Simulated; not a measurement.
## Relaxing AsP in the zincblende type

First guess:

```xyz
2
Lattice="0.0000 2.6997 2.6997 2.6997 0.0000 2.6997 2.6997 2.6997 0.0000" Properties=species:S:1:pos:R:3 pbc="T T T"
As    0.0000    0.0000    0.0000
P     1.3498    1.3498    1.3498
```

These are results of DFT, PBE, PAW with the program's default frozen-core files, scalar-relativistic, not measurements.

Cell and atoms relax within the symmetry of the start on a 12×12×12 k mesh with 0.05 eV Fermi–Dirac smearing.

The start is built from a prototype, known or not as a phase of this compound; the cutoff is 420 eV.

Question: What is the pressure of the first guess?

Answer: 17.41 GPa.

Question: What does it relax to?

Answer: a = 5.844 Å, b = 5.844 Å, c = 5.844 Å, α = 90.00°, β = 90.00°, γ = 90.00° (conventional cell), 24.95 Å³ per atom:
```xyz
2
Lattice="0.0000 2.9222 2.9222 2.9222 0.0000 2.9222 2.9222 2.9222 0.0000" Properties=species:S:1:pos:R:3 pbc="T T T"
As    0.0000    0.0000    0.0000
P     1.4611    1.4611    1.4611
```

Question: How much energy does the relaxation release?

Answer: 241 meV/atom.

The run behind this (2 atoms in its input) took 33 s of wall time on one thread (processor not recorded). The program was a development build.
